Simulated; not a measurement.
Here is an unrelaxed guess for Ga₄SbAs₃.

```xyz
8
Lattice="5.6030 0.0000 0.0000 0.0000 5.6030 0.0000 0.0000 0.0000 5.6030" Properties=species:S:1:pos:R:3 pbc="T T T"
Ga    4.2023    4.2023    1.4008
Ga    4.2023    1.4008    4.2023
Ga    1.4008    4.2023    4.2023
Ga    1.4008    1.4008    1.4008
Sb    0.0000    0.0000    0.0000
As    0.0000    2.8015    2.8015
As    2.8015    0.0000    2.8015
As    2.8015    2.8015    0.0000
```

All numbers below come from an electronic-structure code, DFT PBE, scalar-relativistic, plane waves, PAW. Plane waves to 420 eV, a k mesh through Γ of 4×4×4 on the computed 8-atom cell and Gaussian smearing (0.10 eV); no spin polarisation.

Formation energies are uncorrected and refer to the elements' standard structures at the same level.

**Question.** What does a single point on this coarse mesh give?

**Answer.** The pressure is 11.3 GPa (it wants to expand), the largest force is 1.60 eV/Å, and the energy is −0.15 eV/atom against the elements. The shortest distance is 2.43 Å.

**Question.** How much does it gain on relaxing, and where does it end?

**Answer.** Relaxing gains about 0.13 eV/atom (the start's value is from the coarse mesh, so the gain is rough) in 7 ionic steps and ends at −0.28 eV/atom on the finer mesh. The symmetry stays P-43m (No. 215). The volume per atom grows by 14.8 %, from 22.0 to 25.3 Å³. The shortest distance goes from 2.43 Å (Ga–As and Ga–Sb) to 2.51 Å (Ga–As). Conventional cell: a = 5.868 Å. Ga has 3 As at 2.51 Å and 1 Sb at 2.62 Å; Sb has 4 Ga at 2.62 Å; As is surrounded by 4 Ga at 2.51 Å.

The last run used a 6×6×6 mesh for its 8-atom cell and Gaussian smearing of 0.10 eV. Spin–orbit coupling, which can matter for Sb, is left out. The reference form of As is held partly by dispersion forces, which this level lacks. The relaxation can't lower the symmetry of the start. A later test with randomly moved atoms came back to the same energy, though modes that don't fit the test's cell weren't probed.

Wall-clock times with 8 atoms in the input, where recorded: PBE single point, 23 s; PBE cell relaxation (2 runs), 93 s to 2.4 min each. They ran on one thread of Intel Xeon at 2.5 GHz (Skylake/Cascade Lake). Launch command: `dft run input.yaml --threads 1 --pin off --max-ram 2560MiB --backend cpu --events-out ev --progress --plain --runs-dir out`. Each time covers all that its run computed. The hosts were shared, and the program was a development build.
